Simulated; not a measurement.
# Bi chain started as a dimerised line: period, moment and channels by functional

Aim: how far do the period, the moment and the conductance of the Bi chain started as a dimerised line depend on the functional, the datasets and spin-orbit coupling, and at what cost?

Main program and level: unnamed code; DFT PBE, plane waves, PAW; relaxation of a chain's period, in the first sound run; inputs show where later runs differ.

## 1. Starting point

The cell holds 2 atoms: 2 Bi. Its edges and angles: a = 7.500 Å, b = 7.500 Å, c = 5.624 Å, α = 90.0°, β = 90.0°, γ = 90.0°. Vacuum lies along a and b. The structure's axis is c.

## 2. Relaxation of atoms and period, level PBE, cutoff 420 eV

Band widths follow the bond lengths, so the chain is relaxed first. The atoms and the third cell vector are free; the box across stays fixed as vacuum. Moments are seeded so that a magnetic state can form if it lies lower. A Fermi-Dirac smearing is set since the result may be a metal. The pressure printed is a third of the stress's trace over the whole box, vacuum included; only the stress along the axis is relaxed.

Contents of input.yaml:

```yaml
crystal:
  lattice:
    - [7.5, 0.0, 0.0]
    - [0.0, 7.5, 0.0]
    - [0.0, 0.0, 5.624]
  atoms:
    - { symbol: Bi, position: [0.5, 0.5, 0.0], spin: 0.5 }
    - { symbol: Bi, position: [0.5, 0.5, 0.45], spin: 0.5 }
magnetization:
  spin_polarized: true
kpoints:
  mp_grid: { grid: [1, 1, 15] }
scf:
  occupations: { method: fermi_dirac, width: 0.05 }
hamiltonian:
  xc: pbe
relax:
  cell: { fix: [a, b, alpha, beta, gamma] }
  max_steps: 60
```

Run with:

```console
> dft run input.yaml --threads 4 --pin off --max-ram 8192MiB --backend cpu --events-out ev --progress --plain --runs-dir out
```

Numbers of over 12 decimals in the logs are rounded to 6 here.

The program printed:

```text
Engine: dft, aarch64-unknown-linux-gnu
Pseudopotentials: kind: paw
Pseudopotential: Bi, paw, valence charge 15, recommended cutoff 420 eV (normal), Bi.paw
Functional definition: PBE
  parameter kappa = 0.804
  parameter beta = 0.066725
  exchange = pbe_x(kappa = kappa, mu = beta*pi^2/3)
  correlation = pbe_c(beta = beta)
Crystal: 2 atoms, lattice volume = 316.350 Å³
Basis set: ecut = 420 eV, 6211 PW (Γ), exchange–correlation on 108×108×80 points (8 copies of the dense FFT grid, shifted against one another)
Bands: 20, of which v1, the nominal top of the filled ones, is band 15 counted from 1 (14 counted from 0)
Symmetry: 16 space group operations
Space group: P4/mmm (ITA 123), of the structure as read, at distance tolerance 6.8e-5 Å
Magnetic group: BNS 123.339 (UNI 999), of the structure as read, at distance tolerance 6.8e-5 Å
k-points: 8 of 15
Non-local potential: Bi, projectors of the file, l = 0: 2, l = 1: 2, l = 2: 2, l = 3: 2
PAW form: soft (Blöchl's): semilocal exchange-correlation on the pseudo side does not see the compensation charge
PAW one-centre angular grid: Bi, 590 points (default); XC on 64 Gauss nodes
Initial density: superposition of atomic densities (neutral atoms: chi_scale 0, normalization atom)
Starting moments: Σ|m| = 1 μB on 2 of 2 sites
Initial wavefunctions: pseudopotential atomic-orbital guess
Functional: x = pbe(κ = 0.804, μ = 0.219515), c = pbe(β = 0.066725)
iter 1 solved again at ethr=1.48e-3 eV; its pass at ethr=3.10e-3 eV (dr2=4.44e-1 eV) is discarded
SCF iter   1: F=—  HF=-24790.479272 eV  |F-HF|=—  |Δ(HF+E_count)|=         —  Δρ=9.16e-3 (↑9.16e-3 ↓8.86e-3)  dr2=4.51e-1  dr2_m=1.87e-1  M=0.177 μB ∫|m|=0.179 μB  β_m=0.30  ethr=1.48e-3  ⟨swp⟩=1.0  Hψ=2218  notcnv=0
preconditioner: auto → Resta (q_TF=auto, 1.842 Å⁻¹)  ε∞=2.0  [insulator: Δε(μ)=0.131 eV  Ē_g=5.363 eV  σ=0.050 eV  W_gap=0.57  n_scr=30 (ndim 8)  ℏωp=5.4 eV  f_vac=0.614  D(μ)=2.30/eV (n_scr^D=6)  ε∞_Penn≈2.0  vacuum switching on, ρ_ref=2.1e-3 e/Å³]
spin=Collinear: Resta preconditioning applied to the charge; magnetization (m = ρ↑ − ρ↓) channel mixes plain (no charge-response kernel on spin).
SCF iter   2: F=—  HF=-24790.402273 eV  |F-HF|=—  |Δ(HF+E_count)|=   7.70e-2  Δρ=6.41e-3 (↑6.41e-3 ↓5.98e-3)  dr2=1.74e-1  dr2_m=9.20e-2  M=0.183 μB ∫|m|=0.185 μB  β_m=0.30  ethr=1.48e-3  ⟨swp⟩=2.1  Hψ=369  notcnv=0
preconditioner: auto → LDOS  [metal: Δε(μ)=0.105 eV  Ē_g=5.395 eV  σ=0.050 eV  W_gap=0.48  n_scr=30 (ndim 8)  ℏωp=5.4 eV  f_vac=0.616  D(μ)=2.89/eV (n_scr^D=10)]
spin=Collinear: LDOS preconditioning applied to the charge; magnetization (m = ρ↑ − ρ↓) channel mixes plain (no charge-response kernel on spin).
SCF iter   3: F=—  HF=-24790.364800 eV  |F-HF|=—  |Δ(HF+E_count)|=   3.75e-2  Δρ=4.16e-3 (↑4.16e-3 ↓3.81e-3)  dr2=1.07e-2  dr2_m=4.47e-2  M=0.193 μB ∫|m|=0.194 μB  β_m=0.30  ethr=5.79e-4  ⟨swp⟩=3.1  Hψ=521  notcnv=0
SCF iter   4: F=—  HF=-24790.369850 eV  |F-HF|=—  |Δ(HF+E_count)|=   5.05e-3  Δρ=2.85e-3 (↑2.80e-3 ↓2.85e-3)  dr2=5.82e-3  dr2_m=2.25e-2  M=0.181 μB ∫|m|=0.182 μB  β_m=0.30  ethr=3.57e-5  ⟨swp⟩=2.0  Hψ=738  notcnv=0
SCF iter   5: F=—  HF=-24790.372030 eV  |F-HF|=—  |Δ(HF+E_count)|=   2.18e-3  Δρ=2.06e-3 (↑1.98e-3 ↓2.06e-3)  dr2=1.37e-3  dr2_m=1.15e-2  M=0.161 μB ∫|m|=0.162 μB  β_m=0.30  ethr=1.94e-5  ⟨swp⟩=2.0  Hψ=468  notcnv=0
SCF iter   6: F=—  HF=-24790.373442 eV  |F-HF|=—  |Δ(HF+E_count)|=   1.41e-3  Δρ=1.43e-3 (↑1.43e-3 ↓1.41e-3)  dr2=4.49e-5  dr2_m=5.85e-3  M=0.150 μB ∫|m|=0.151 μB  β_m=0.30  ethr=4.55e-6  ⟨swp⟩=2.0  Hψ=396  notcnv=0
SCF iter   7: F=—  HF=-24790.374165 eV  |F-HF|=—  |Δ(HF+E_count)|=   7.23e-4  Δρ=1.02e-3 (↑1.02e-3 ↓1.02e-3)  dr2=1.02e-5  dr2_m=3.01e-3  M=0.138 μB ∫|m|=0.140 μB  β_m=0.30  ethr=1.50e-7  ⟨swp⟩=2.6  Hψ=562  notcnv=0
Mixer restart at iter 7: flushing history
spin-set hold released at iteration 7 (site moments contracting): the magnetisation degrees of freedom join the quasi-Newton model from the next iteration; the mixer history was flushed
SCF iter   8: F=—  HF=-24790.374645 eV  |F-HF|=—  |Δ(HF+E_count)|=   4.80e-4  Δρ=7.36e-4 (↑7.36e-4 ↓7.36e-4)  dr2=5.82e-6  dr2_m=1.57e-3  M=0.128 μB ∫|m|=0.129 μB  β_m=0.65  ethr=3.41e-8  ⟨swp⟩=2.0  Hψ=393  notcnv=0
SCF iter   9: F=—  HF=-24790.375391 eV  |F-HF|=—  |Δ(HF+E_count)|=   7.46e-4  Δρ=1.01e-4 (↑1.01e-4 ↓9.88e-5)  dr2=5.22e-7  dr2_m=2.88e-5  M=0.086 μB ∫|m|=0.088 μB  β_m=0.82  ethr=1.94e-8  ⟨swp⟩=3.4  Hψ=617  notcnv=0
SCF iter  10: F=—  HF=-24790.375541 eV  |F-HF|=—  |Δ(HF+E_count)|=   1.50e-4  Δρ=7.38e-5 (↑7.38e-5 ↓7.28e-5)  dr2=4.47e-7  dr2_m=1.55e-5  M=0.067 μB ∫|m|=0.068 μB  β_m=0.91  ethr=1.74e-9  ⟨swp⟩=3.4  Hψ=741  notcnv=0
SCF iter  11: F=—  HF=-24790.375715 eV  |F-HF|=—  |Δ(HF+E_count)|=   1.75e-4  Δρ=2.35e-5 (↑2.35e-5 ↓1.83e-5)  dr2=4.05e-6  dr2_m=8.44e-7  M=0.018 μB ∫|m|=0.018 μB  β_m=0.78  ethr=1.49e-9  ⟨swp⟩=4.0  Hψ=860  notcnv=0
SCF iter  12: F=—  HF=-24790.375722 eV  |F-HF|=—  |Δ(HF+E_count)|=   6.78e-6  Δρ=1.22e-5 (↑1.22e-5 ↓1.06e-5)  dr2=1.00e-7  dr2_m=3.55e-7  M=0.011 μB ∫|m|=0.011 μB  β_m=0.89  ethr=3.33e-10  ⟨swp⟩=4.0  Hψ=1526  notcnv=0
SCF iter  13: F=—  HF=-24790.375728 eV  |F-HF|=—  |Δ(HF+E_count)|=   6.02e-6  Δρ=2.76e-6 (↑1.74e-6 ↓2.76e-6)  dr2=2.20e-8  dr2_m=1.14e-8  M=0.000 μB ∫|m|=0.000 μB  β_m=0.93  ethr=3.33e-10  ⟨swp⟩=6.1  Hψ=1281  notcnv=0
SCF iter  14: F=—  HF=-24790.375728 eV  |F-HF|=—  |Δ(HF+E_count)|=   3.89e-8  Δρ=1.05e-6 (↑1.05e-6 ↓5.03e-7)  dr2=3.20e-9  dr2_m=1.43e-9  M=0.000 μB ∫|m|=0.000 μB  β_m=0.91  ethr=7.34e-11  ⟨swp⟩=4.4  Hψ=960  notcnv=0
SCF iter  15: F=—  HF=-24790.375728 eV  |F-HF|=—  |Δ(HF+E_count)|=   6.27e-9  Δρ=2.49e-7 (↑1.64e-7 ↓2.49e-7)  dr2=1.81e-10  dr2_m=8.96e-11  M=-0.000 μB ∫|m|=0.000 μB  β_m=0.96  ethr=1.07e-11  ⟨swp⟩=3.7  Hψ=906  notcnv=0
SCF iter  16: F=-24790.375728 eV  HF=-24790.375728 eV  |F-HF|=7.28e-12  |Δ(HF+E_count)|=  4.22e-10  Δρ=5.56e-8 (↑5.14e-8 ↓5.56e-8)  dr2=2.85e-11  dr2_m=1.83e-12  M=0.000 μB ∫|m|=0.000 μB  ethr=1.00e-12  ⟨swp⟩=3.0  Hψ=663  notcnv=0
WARN: the starting moments were not kept: the SCF closed with an absolute magnetisation of 1.4e-5 μB, where they sum to 1 μB in size (2 sites). That is at most 0.1 of that sum. Measured as dr2_m measures the in/out step, that magnetisation stands 8.6e-12 eV from none, at or under the dr2_threshold of 1.0e-7 eV: it is no larger than a step whose dr2_m would equal this threshold. The system may hold no moment; this SCF [...]
SCF 1 converged in 16 iterations: F = -24790.375728 eV  dr2 = 2.85e-11
[...]
iter 6 did not close the SCF: its close was put off for a magnetic moment that had not settled (scf_convergence_deferred on its scf_iter line)
SCF iter   6: F=-24790.731261 eV  HF=-24790.731261 eV  |F-HF|=1.75e-9  |Δ(HF+E_count)|=   9.28e-8  Δρ=1.21e-6 (↑1.21e-6 ↓1.06e-6)  dr2=1.56e-8  dr2_m=7.52e-10  M=-0.000 μB ∫|m|=0.000 μB  β_m=0.78  ethr=6.67e-10  ⟨swp⟩=5.1  Hψ=1132  notcnv=0
SCF iter   7: F=-24790.731261 eV  HF=-24790.731261 eV  |F-HF|=0.00e0  |Δ(HF+E_count)|=   5.38e-9  Δρ=4.09e-7 (↑4.09e-7 ↓3.24e-7)  dr2=1.38e-9  dr2_m=4.82e-11  M=0.000 μB ∫|m|=0.000 μB  ethr=5.19e-11  ⟨swp⟩=1.8  Hψ=967  notcnv=0
the starting moments were not kept: the SCF closed with an absolute magnetisation of 1.2e-5 μB, where they sum to 1 μB in size (2 sites). That is at most 0.1 of that sum. Measured as dr2_m measures the in/out step, that magnetisation stands 5.2e-12 eV from none, at or under the dr2_threshold of 2.0e-7 eV: it is no larger than a step whose dr2_m would equal this threshold.
SCF 3 converged in 7 iterations: F = -24790.731261 eV  dr2 = 1.38e-9
relax step   3: F+E_penalty+E_count = -24790.73126096 eV  Δ(F+E_penalty+E_count) = -6.370e-4 eV  max|allowed force component| = 2.382e-1 eV/Å  Δτ_max = 0.0252 Å  P = +0.725 GPa  Ω = 314.159 Å³  energy of the carried Pulay correction = +9.487e-5 eV  fix = [a, b, alpha, beta, gamma]  (7 SCF iters, dr2 threshold 2.00e-7 eV, rejected (line search))
[...]
relax step   4: F+E_penalty+E_count = -24790.75874251 eV  Δ(F+E_penalty+E_count) = -2.812e-2 eV  max|allowed force component| = 1.686e-1 eV/Å  Δτ_max = 0.0171 Å  P = +0.048 GPa  Ω = 324.100 Å³  energy of the carried Pulay correction = -3.304e-4 eV  fix = [a, b, alpha, beta, gamma]  reactions: a +0.269, b +0.269 GPa  (9 SCF iters, accepted)
[...]
relax step   5: F+E_penalty+E_count = -24790.74463921 eV  Δ(F+E_penalty+E_count) = +1.410e-2 eV  max|allowed force component| = 3.543e-1 eV/Å  Δτ_max = 0.0449 Å  P = +0.550 GPa  Ω = 316.387 Å³  energy of the carried Pulay correction = -1.588e-6 eV  fix = [a, b, alpha, beta, gamma]  (8 SCF iters, dr2 threshold 2.00e-7 eV, rejected (line search))
[...]
relax step   6: F+E_penalty+E_count = -24790.76721455 eV  Δ(F+E_penalty+E_count) = -8.472e-3 eV  max|allowed force component| = 1.955e-3 eV/Å  Δτ_max = 0.0217 Å  P = +0.169 GPa  Ω = 321.342 Å³  energy of the carried Pulay correction = -2.137e-4 eV  fix = [a, b, alpha, beta, gamma]  reactions: a +0.270, b +0.270 GPa  (9 SCF iters, accepted)
Initial wavefunctions: pseudopotential atomic-orbital guess (no wavefunctions were taken with the density)
iter 1 solved again at ethr=7.73e-8 eV; its pass at ethr=3.10e-3 eV (dr2=2.32e-5 eV) is discarded
SCF iter   1: F=—  HF=-24790.766416 eV  |F-HF|=—  |Δ(HF+E_count)|=         —  Δρ=2.77e-5 (↑2.77e-5 ↓2.77e-5)  dr2=2.90e-7  dr2_m=1.17e-13  M=-0.000 μB ∫|m|=0.000 μB  β_m=0.30  ethr=7.73e-8  ⟨swp⟩=4.0  Hψ=2690  notcnv=0
preconditioner: auto → Resta (q_TF=auto, 1.838 Å⁻¹)  ε∞=2.1  [insulator: Δε(μ)=0.317 eV  Ē_g=5.288 eV  σ=0.050 eV  W_gap=0.92  n_scr=30 (ndim 8)  ℏωp=5.5 eV  f_vac=0.627  D(μ)=0.88/eV (n_scr^D=0)  ε∞_Penn≈2.1  vacuum switching on, ρ_ref=2.0e-3 e/Å³]
spin=Collinear: Resta preconditioning applied to the charge; magnetization (m = ρ↑ − ρ↓) channel mixes plain (no charge-response kernel on spin).
SCF iter   2: F=—  HF=-24790.766823 eV  |F-HF|=—  |Δ(HF+E_count)|=   4.07e-4  Δρ=1.94e-5 (↑1.94e-5 ↓1.94e-5)  dr2=1.35e-7  dr2_m=5.97e-14  M=0.000 μB ∫|m|=0.000 μB  β_m=0.61  ethr=9.68e-10  ⟨swp⟩=3.0  Hψ=599  notcnv=0
SCF iter   3: F=—  HF=-24790.767415 eV  |F-HF|=—  |Δ(HF+E_count)|=   5.92e-4  Δρ=1.03e-6 (↑1.03e-6 ↓1.03e-6)  dr2=8.75e-10  dr2_m=2.75e-13  M=-0.000 μB ∫|m|=0.000 μB  β_m=0.68  ethr=4.50e-10  ⟨swp⟩=3.0  Hψ=442  notcnv=0
SCF iter   4: F=—  HF=-24790.767443 eV  |F-HF|=—  |Δ(HF+E_count)|=   2.79e-5  Δρ=1.02e-7 (↑9.67e-8 ↓1.02e-7)  dr2=1.84e-10  dr2_m=9.37e-14  M=0.000 μB ∫|m|=0.000 μB  β_m=0.72  ethr=2.92e-12  ⟨swp⟩=4.0  Hψ=684  notcnv=0
SCF iter   5: F=—  HF=-24790.767443 eV  |F-HF|=—  |Δ(HF+E_count)|=  6.69e-10  Δρ=3.65e-8 (↑3.65e-8 ↓3.58e-8)  dr2=2.14e-11  dr2_m=1.36e-14  M=0.000 μB ∫|m|=0.000 μB  β_m=0.81  ethr=1.00e-12  ⟨swp⟩=3.0  Hψ=574  notcnv=0
SCF iter   6: F=-24790.767443 eV  HF=-24790.767443 eV  |F-HF|=2.18e-11  |Δ(HF+E_count)|=  6.55e-10  Δρ=1.13e-8 (↑1.04e-8 ↓1.13e-8)  dr2=2.17e-12  dr2_m=1.55e-15  M=-0.000 μB ∫|m|=0.000 μB  ethr=1.00e-12  ⟨swp⟩=6.2  Hψ=1270  notcnv=0
the starting moments were not kept: the SCF closed with an absolute magnetisation of 1.3e-8 μB, where they sum to 1 μB in size (2 sites). That is at most 0.1 of that sum. Measured as dr2_m measures the in/out step, that magnetisation stands 7.5e-18 eV from none, at or under the dr2_threshold of 2.0e-11 eV: it is no larger than a step whose dr2_m would equal this threshold.
SCF 7 converged in 6 iterations: F = -24790.767443 eV  dr2 = 2.17e-12
relax step   7: F+E_penalty+E_count = -24790.76744285 eV  Δ(F+E_penalty+E_count) = -2.283e-4 eV  max|allowed force component| = 1.955e-3 eV/Å  Δτ_max = 0.0000 Å  P = +0.168 GPa  Ω = 321.342 Å³  fix = [a, b, alpha, beta, gamma]  reactions: a +0.269, b +0.269 GPa  stress off target by 3.53e-2 GPa on what of the cell is left free  SCF on the basis re-selected at this cell (its energy is not comparable with the rows above)  (6 SCF iters)
basis re-selected at this cell: Δ(F+E_penalty+E_count) = -2.283e-4 eV, ΔP = -0.001 GPa vs the last step (what re-selecting the basis moved, of the pressure what is left beyond the Pulay correction that the steps carried, after the strain that the cell walked since its last selection, with what the two solves' SCF thresholds leave and, on support functions, any second-order correction that the steps lacked; it is no m [...]
SCF converged after 6 iterations
Magnetization: -0.0000 μB (15.0000 up, 15.0000 down)
Absolute magnetization: 0.0000 μB (∫|ρ↑−ρ↓|, with the PAW one-centre terms)
Spin contamination: 0.0000 ħ² per cell (⟨S²⟩ above its minimum at these occupations)
Per-site moments (μB) at R_I (Å): [(2.552083695519332e-11, 1.178097), (2.552083624993203e-11, 1.178097)]
Free energy (F): -24790.767443 eV
Harris-Foulkes:  -24790.767443 eV  (|F-HF|=2.18e-11)
Internal energy: -24790.757526 eV  (E = F + TS)
E sigma→0 (E₀):  -24790.762485 eV
Entropy (-TS):   -0.009917 eV (-4.958 meV/atom)
Fermi energy:    -1.399624 eV
--- Per-component energies (eV) ---
  E_band       = -543.818888
  E_kinetic    = 603.309029
  E_local      = -6271.815492  (includes V_loc(G=0)·N_el)
  E_nonlocal   = 1118.471184
  E_hartree    = 2431.417627
  E_xc         = -299.489187
  E_vxc        = -284.255697  (∫ρ·V_xc dr)
  E_paw        = -21326.587552  (= ΣΔE_a)
  E_vpaw       = -572.362281  (= ΣTr[D̂ρ^β])
  E_aug_tail   = -0.000873  (compensation charges beyond the density's cutoff)
  E_ewald      = -1046.062262
  E_smearing   = -0.009917  (= −TS)
  E_closure    = 0.000000  (closes the sum)
  Σ components = -24790.767443   (vs F -24790.767443, Δ=0.00e0)
--- Forces (eV/Å), atoms counted from 1 ---
  atom   1  Bi     0.00000000     0.00000000     0.00195455
  atom   2  Bi     0.00000000     0.00000000    -0.00195455
  max |Σ_I F_I| component: 0.00e0 eV/Å
--- Stress (GPa, compression-positive) ---
        0.269451       0.000000       0.000000
        0.000000       0.269451       0.000000
        0.000000       0.000000      -0.035342
  P = ⅓ Tr σ = 0.1679 GPa (1.679 kbar)
--- Relaxed structure (6 steps of the walk, 4 accepted, 1 SCFs on fresh bases) ---
  F+E_penalty+E_count = -24790.76744285 eV   max|allowed force component| = 1.955e-3 eV/Å   (the final SCF, on the basis selected at the relaxed cell)
  cell:  # Å, volume = 321.3419 Å³
    - [7.5, 0.0, 0.0]
    - [0.0, 7.5, 0.0]
    - [0.0, 0.0, 5.712745]
  atoms:
    - { symbol: Bi, position: [0.5, 0.5, -0.025033] }
    - { symbol: Bi, position: [0.5, 0.5, 0.475033] }
```

Elapsed: 32 s, on 4 threads of Arm Neoverse V2, shared host; peak memory 0.58 GiB.

Step by step:

| step | energy less that of the first step (eV) | largest force component (eV/Å) | pressure (GPa) | volume (Å³) |
| --- | --- | --- | --- | --- |
| 1 | 0.0000 | 3.1032 | 1.70 | 316.35 |
| 2 | -0.3549 | 0.0311 | -0.10 | 329.98 |
| 3 | -0.3555 | 0.2382 | 0.72 | 314.16 |
| 4 | -0.3830 | 0.1686 | 0.05 | 324.10 |
| 5 | -0.3689 | 0.3543 | 0.55 | 316.39 |
| 6 | -0.3915 | 0.0020 | 0.17 | 321.34 |
| 7* | -0.3917 | 0.0020 | 0.17 | 321.34 |

Relaxation steps marked * repeat the geometry before them on a plane-wave basis chosen anew for their cell, so energy and pressure can jump there. Relaxation steps 3, 5 were tried and not accepted.

Forces are held to the 16 operations that the run works with; a distortion that breaks them can't arise in this run.

| cell as run | before | after | change |
| --- | --- | --- | --- |
| c (Å) | 5.624 | 5.713 | +1.6 % |

The atoms that moved most (Å, along periodic axes as changes of fractional coordinates times the final cell, across vacuum about the mean position):

| atom | dx | dy | dz | length |
| --- | --- | --- | --- | --- |
| Bi1 | 0.000 | 0.000 | -0.143 | 0.143 |
| Bi2 | 0.000 | 0.000 | 0.143 | 0.143 |

Final coordinates:

```cif
data_structure
_symmetry_space_group_name_H-M 'P 1'
_symmetry_Int_Tables_number 1
_cell_length_a 7.5000
_cell_length_b 7.5000
_cell_length_c 5.7127
_cell_angle_alpha 90.000
_cell_angle_beta 90.000
_cell_angle_gamma 90.000
_cell_volume 321.34
loop_
_atom_site_label
_atom_site_type_symbol
_atom_site_fract_x
_atom_site_fract_y
_atom_site_fract_z
_atom_site_occupancy
Bi1 Bi 0.50000 0.50000 0.97497 1
Bi2 Bi 0.50000 0.50000 0.47503 1
```

This step gave:

```yaml
energy_at_zero_smearing: -24790.7625 eV
cell_length_along_the_wire: 5.713 Å
```

The cell's length comes to 5.713 Å with no moment. The two atoms stand evenly on a line, so the true period is half of it.

[end of part 1 of 4]

[Logs are printed without paths, hosts, clocks, repeated set-up lines and the standing remarks that a program may print on its own settings, such as how far it seeks lower states.]

[Hosts, paths, dates, database ids (printed as entryN), source tags and the programs' standing remarks are cut or masked in the printed files.]
